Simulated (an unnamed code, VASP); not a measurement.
**AgO: VASP beside the unnamed code**

```
Ag O
1.0
     3.04956    0.00000    0.00000
     0.00000    3.04956    0.00000
     0.00000    0.00000    3.70209
Ag O
1 1
Direct
  0.00000 0.00000 0.00000
  0.50000 0.50000 0.00000
```

Change from the starting cell: ordered vacancies on the cation sites of cuprite (Cmme, No. 67).

Alike in both runs: functional PBE; k mesh 18 × 18 × 16; occupations gaussian, width 0.1 eV; no spin polarisation.

The unnamed code relaxed the structure, and its values are those at the end. VASP's run is a single point on that final structure, the one shown.

```csv
,VASP,unnamed code
version,VASP 6.6.1,unnamed code
potentials or method,"VASP PAW PBE potentials, release 64 (Ag, O)","scalar-relativistic, plane waves, PAW"
plane-wave cutoff (eV),520,420
valence electrons in the cell,17,25
```

```tsv
	VASP	unnamed code	unnamed code less VASP
gap on the k mesh at the Fermi level (eV)	none	none	-
pressure (GPa)	-0.1	0.0	+0.13
```

A gap of «none» marks a metal or a gap that the smearing closes. The two sets of potentials don't hold the same shells in valence.

Caveats: an odd number of electrons without spin polarisation forces a metal; a magnetic or distorted state may lie lower.

Run times:

- unnamed code: 97 s of wall time on 1 thread of an Intel Xeon Platinum 8259CL (Skylake/Cascade Lake), started by `dft run input.yaml --threads 1 --pin off --max-ram 2048MiB --backend cpu --events-out ev --progress --plain --runs-dir out`.

Each time is that of a single run on a host shared with other jobs, which can slow it. The unnamed code's time covers its whole relaxation, of 6 steps. The unnamed code was a development build.
